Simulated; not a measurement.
# NiO: forces and stress of a distorted cell

Cell: artificial NiO in the rock-salt structure (cell doubled), strained and with atoms displaced.

Level of theory: PBE (all-electron LAPW, scalar-relativistic, point nuclei). Sampling: 2×3×3 (shift 0.5, 0.0, 0.0 mesh steps) mesh with 0.15 eV Fermi–Dirac smearing (a coarse mesh, not converged over the zone). In metals such a mesh can move stress, forces and moments by their own size. Spin-restricted. So it leaves out the moments that atoms of Ni often carry.

Extended XYZ with forces in eV/Å (energy in eV, pressure in GPa):

```xyz
4
Lattice="-3.7832 -0.0243 3.8051 0.0432 2.0302 1.9336 -1.8353 1.9429 0.0441" Properties=species:S:1:pos:R:3:forces:R:3 pbc="T T T" free_energy=-86857.9497 pressure=88.41
Ni   -4.4568    2.7619    5.2800    0.6104    0.0770   -2.2801
O    -6.2630    4.7983    7.1028   -0.7084   -0.0094    1.5660
Ni   -6.3574    2.7454    7.0623    0.2943   -0.1789    0.3479
O    -8.1706    4.6860    8.9997   -0.1962    0.1113    0.3662
```

Stress xx yy zz yz xz xy in GPa, positive in compression: 93.11 75.28 96.83 -0.15 -1.08 1.16.

Problem. Switch to PBE (spin-polarised), all else held. Collinear spin, started from moments of -2, 0, 2, 0 μB in the order of the atoms; one start, so the state needn't be the lowest.

Solution. Beside PBE without spin, the pressure rises by 5.21 GPa to 93.62 GPa, and the forces move by 0.345 eV/Å (r.m.s. over the atoms). The free energy decreases by 87.2 meV an atom. The total moment is -0.01 μB. The absolute moment is 2.62 μB.

| atom | Fx (eV/Å) | Fy (eV/Å) | Fz (eV/Å) |
| --- | --- | --- | --- |
| Ni1 | 0.711 | 0.120 | -2.664 |
| O2 | -0.790 | -0.334 | 1.704 |
| Ni3 | 0.373 | -0.251 | 0.400 |
| O4 | -0.295 | 0.464 | 0.560 |
